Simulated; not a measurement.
**Y started on a Li site next to a Br vacancy in rocksalt LiBr, 63 atoms, charge −1**

All numbers below come from DFT, PBEsol, PAW, plane waves.

Command:

```sh
dft run in.yaml --threads 8 --pin off --max-ram 13300MiB --runs-dir r --events-out ev --progress --plain
```

The input less its lattice and atoms:

```yaml
crystal:
  symmetry: { detect: false }
kpoints:
  mp_grid: { grid: [1, 1, 1], shift: [0.25, 0.25, 0.25] }
hamiltonian:
  xc: pbesol
total_charge: -1
scf:
  occupations: { method: fermi_dirac, width: 0.01 }
relax:
  f_tol: 0.03
  max_steps: 80
  escape_saddle: false
  adjacent_minimum: "off"
output:
  forces: true
  eigenvalues: true
  populations: true
  charged_corrections: { epsilon: 13 }
```

Start:

```
Br Li Y
1.0
    10.82263    0.00000    0.00000
     0.00000   10.82263    0.00000
     0.00000    0.00000   10.82263
Br Li Y
31 31 1
Cartesian
  2.6606 10.8201 10.8206
  2.7370 0.0226 5.3899
  2.7368 5.3843 0.0022
  8.1200 0.0106 0.0229
  8.1297 10.8170 5.3979
  8.1327 5.3745 0.0442
  8.1221 5.3984 5.4199
  0.0142 2.7319 10.8036
  0.0128 2.6791 5.4087
  0.0046 8.0718 10.8172
  0.0538 8.0975 5.4194
  5.4028 2.7398 0.0281
  5.4191 2.6407 5.4087
  5.3978 8.1199 0.0121
  5.4074 8.1150 5.3878
  0.0005 10.8194 2.6981
  0.0120 10.8068 8.1048
  0.0447 5.4013 2.6885
  0.0137 5.4067 8.1257
  5.4383 0.0212 2.7135
  5.4086 0.0015 8.1340
  5.3980 5.3885 2.7230
  5.3991 5.4342 8.1352
  2.6948 2.6873 2.6863
  2.6949 2.7339 8.1200
  2.7246 8.0941 2.7335
  2.7040 8.1518 8.1134
  8.1517 2.7022 2.7167
  8.1054 2.7298 8.1223
  8.1510 8.1086 2.6838
  8.1075 8.1287 8.1269
  10.8074 0.0146 10.8226
  0.0078 0.0066 5.3951
  0.0190 5.4015 10.8045
  0.0104 5.4053 5.3963
  5.3981 0.0145 10.8206
  5.3927 10.8168 5.3925
  5.3791 5.4307 10.8079
  2.7099 2.7314 10.7980
  2.7050 2.7264 5.4072
  2.6922 8.0913 10.8179
  2.7135 8.1252 5.4314
  8.0929 2.7002 0.0382
  8.0877 2.7459 5.3862
  8.1286 8.1394 0.0086
  8.1666 8.0849 5.4392
  2.6697 10.8197 2.6998
  2.7151 10.7827 8.1157
  2.7301 5.4109 2.7145
  2.6944 5.3801 8.1098
  8.1539 10.7712 2.7153
  8.0912 10.8206 8.1458
  8.1323 5.4031 2.7295
  8.1431 5.4049 8.1276
  10.8131 2.7499 2.7156
  10.8017 2.7341 8.1128
  0.0107 8.1169 2.7052
  0.0105 8.1243 8.1238
  5.4291 2.7166 2.7031
  5.4504 2.7290 8.1262
  5.3967 8.1071 2.6804
  5.4799 8.1152 8.1336
  5.4179 5.4297 5.4128
```

Steps:

```
 step  energy less the first (eV)  largest force component (eV/Å)
start                       0.000                           1.748
    1                      -0.807                           0.832
    2                      -1.190                           0.436
    3                      -1.476                           0.358
    4                      -1.587                           0.182
    5                      -1.644                           0.109
    6                      -1.697                           0.105
    7                      -1.762                           0.076
    8                      -1.795                           0.054
    9                      -1.804                           0.031
   10                      -1.808                           0.011
```

A structure on the way, about -1.64 eV from the start:

```
Br Li Y
1.0
    10.82263    0.00000    0.00000
     0.00000   10.82263    0.00000
     0.00000    0.00000   10.82263
Br Li Y
31 31 1
Direct
  0.25062 0.00005 0.00019
  0.25012 0.00021 0.50015
  0.25015 0.49997 0.00058
  0.75014 0.99985 0.00032
  0.75205 0.99964 0.50027
  0.75210 0.49999 0.00022
  0.73484 0.50002 0.50056
  0.99795 0.24950 0.99939
  0.99941 0.25075 0.49952
  0.99777 0.75068 0.00124
  0.00007 0.74887 0.50063
  0.50272 0.24935 0.00011
  0.50707 0.24168 0.50079
  0.50252 0.75046 0.00009
  0.50761 0.75828 0.49937
  0.99800 0.99918 0.24966
  0.99781 0.00106 0.75075
  0.99951 0.49938 0.25092
  0.00004 0.50035 0.74891
  0.50272 0.99969 0.24953
  0.50249 0.99974 0.75054
  0.50692 0.50040 0.24185
  0.50775 0.49893 0.75849
  0.24971 0.23966 0.23981
  0.25116 0.24803 0.75241
  0.25116 0.75221 0.24817
  0.24884 0.76046 0.76066
  0.74971 0.24951 0.24977
  0.75073 0.24942 0.75072
  0.75076 0.75039 0.24970
  0.74979 0.75058 0.75084
  0.00216 0.00026 0.99989
  0.00596 0.00014 0.50013
  0.00604 0.50000 0.99985
  0.06935 0.49951 0.49917
  0.49799 0.00006 0.99997
  0.49338 0.99932 0.49956
  0.49335 0.50028 0.99956
  0.24845 0.25253 0.99786
  0.24233 0.28439 0.49212
  0.24811 0.74749 0.00220
  0.24352 0.71338 0.50970
  0.75128 0.25084 0.00048
  0.75495 0.25240 0.50003
  0.75150 0.74923 0.00060
  0.75573 0.74778 0.50073
  0.24830 0.99777 0.25247
  0.24836 0.00203 0.74764
  0.24258 0.49208 0.28466
  0.24318 0.50795 0.71305
  0.75156 0.99915 0.25154
  0.75126 0.00017 0.74955
  0.75534 0.49983 0.25280
  0.75550 0.49992 0.74877
  0.00334 0.25065 0.25042
  0.00331 0.25125 0.74880
  0.00368 0.74888 0.25140
  0.00378 0.75048 0.75034
  0.49546 0.24720 0.24768
  0.49820 0.24582 0.75440
  0.49761 0.75421 0.24587
  0.49534 0.75216 0.75233
  0.44881 0.50037 0.50051
```

End:

```
Br Li Y
1.0
    10.82263    0.00000    0.00000
     0.00000   10.82263    0.00000
     0.00000    0.00000   10.82263
Br Li Y
31 31 1
Direct
  0.25030 0.00013 0.00029
  0.24995 0.99994 0.50012
  0.25000 0.49999 0.00016
  0.74914 0.99988 0.00018
  0.74869 0.99956 0.50020
  0.74874 0.49998 0.99992
  0.72655 0.50016 0.50058
  0.99758 0.24921 0.99725
  0.99941 0.24815 0.49791
  0.99699 0.75077 0.00352
  0.99966 0.75136 0.50237
  0.50237 0.24937 0.99875
  0.50410 0.24262 0.49870
  0.50169 0.75030 0.00107
  0.50357 0.75731 0.50142
  0.99757 0.99706 0.24950
  0.99704 0.00329 0.75105
  0.99936 0.49769 0.24827
  0.99972 0.50210 0.75149
  0.50236 0.99850 0.24958
  0.50174 0.00081 0.75049
  0.50399 0.49848 0.24280
  0.50367 0.50118 0.75746
  0.24883 0.23066 0.23082
  0.25314 0.25337 0.74696
  0.25322 0.74674 0.25360
  0.24700 0.76999 0.77014
  0.74894 0.24858 0.24867
  0.74901 0.25107 0.74903
  0.74907 0.74894 0.25110
  0.74832 0.75147 0.75153
  0.00123 0.99991 0.00020
  0.00132 0.99988 0.50025
  0.00132 0.50004 0.00013
  0.12733 0.49952 0.50036
  0.49828 0.99958 0.99988
  0.49490 0.99941 0.50016
  0.49487 0.49975 0.99966
  0.24759 0.25020 0.98912
  0.24490 0.26221 0.47077
  0.24710 0.75000 0.01124
  0.24564 0.73632 0.53074
  0.75162 0.25170 0.99868
  0.75676 0.25525 0.49922
  0.75118 0.74836 0.00143
  0.75675 0.74516 0.50143
  0.24762 0.98892 0.25043
  0.24705 0.01105 0.75019
  0.24469 0.47060 0.26284
  0.24584 0.53071 0.73688
  0.75160 0.99854 0.25179
  0.75118 0.00115 0.74853
  0.75667 0.49891 0.25542
  0.75682 0.50121 0.74526
  0.00022 0.25051 0.25078
  0.00408 0.25523 0.74482
  0.00408 0.74455 0.25548
  0.99894 0.74965 0.74988
  0.49583 0.24657 0.24672
  0.49910 0.24551 0.75436
  0.49915 0.75416 0.24571
  0.49266 0.75244 0.75262
  0.43397 0.50016 0.50038
```

The calculation finished and met its thresholds.

Time: 2.8 min of wall time on 8 threads of a Platinum 8259CL processor, on a host shared with other runs; peak host memory 2 GiB.

How much energy did the relaxation gain, and which atom moved most?

1.81 eV in 10 steps, from a start with small random displacements; atom 35 (Li) moved 1.37 Å, the median atom 0.06 Å (drift of the whole cell removed).

The run had no spin, and a state with a moment may lie lower. The one k point has no symmetry partners, which can distort the end along one axis.

Hardware used: 8 threads of Intel Xeon Platinum 8259CL. The machine was shared, and the program was a development build.
